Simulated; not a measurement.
Computed with an electronic-structure code, DFT PBE, scalar-relativistic, plane waves, PAW, and for the lanthanide a 4f-in-core norm-conserving potential. Each cell gets a short relaxation within its symmetry: 770 eV, a coarse mesh through Γ, smearing of 0.2 eV, at most 16 steps to 0.08 eV/Å and 0.8 GPa. No spin polarisation. Energies are free energies per atom, good to about 0.1 eV/atom between metallic cells, end volumes are rough, and groups of ends are read at 0.1 Å.

Two trial cells of ErSi, not yet relaxed:

A.

Space group R-3m:H (No. 166). a = 4.717 Å, b = 4.717 Å, c = 6.801 Å, α = 90.00°, β = 90.00°, γ = 120.00°
```json
{"atom": "Er", "site": "3a", "symmetry": "-3m", "x": "0.0000", "y": "0.0000", "z": "0.0000"}
{"atom": "Si", "site": "3b", "symmetry": "-3m", "x": "0.3333", "y": "0.6667", "z": "0.1667"}
```

B.

Space group R3m:H (No. 160). a = 4.059 Å, b = 4.059 Å, c = 9.754 Å, α = 90.00°, β = 90.00°, γ = 120.00°
```json
{"atom": "Er", "site": "3a", "symmetry": "3m", "x": "0.3333", "y": "0.6667", "z": "0.4177"}
{"atom": "Si", "site": "3a", "symmetry": "3m", "x": "0.3333", "y": "0.6667", "z": "0.6656"}
```

Question: Compare their energies before and after the relaxation.

Answer: As given, A is lower by 1.52 eV/atom. Relaxed, both fall into the same structure. A goes from R-3m at 21.8 Å³/atom to R-3m at 22.3 Å³/atom and gains 0.04 eV/atom. B goes from R3m at 23.2 Å³/atom to R-3m at 22.3 Å³/atom and gains 1.56 eV/atom. The closest pair in A goes from Er–Si at 2.95 Å to Er–Si at 2.91 Å. The closest pair in B goes from Er–Si at 2.42 Å to Er–Si at 2.90 Å. At the end, in A: around Er lie 6 Si at 2.91 Å; Si has 6 Er at 2.91 Å.

The lanthanide is trivalent by construction, without f bands, f moments or other valences.

Of two of the runs behind this (PBE cell relaxation; inputs of 2 atoms), the shorter took 10 s of wall time and the longer 83 s, on one thread of Arm Neoverse V2. Launch command: `dft run input.yaml --threads 1 --pin off --max-ram 2816MiB --backend cpu --events-out ev --progress --plain --runs-dir out`. The hosts were shared, and the program was a development build.
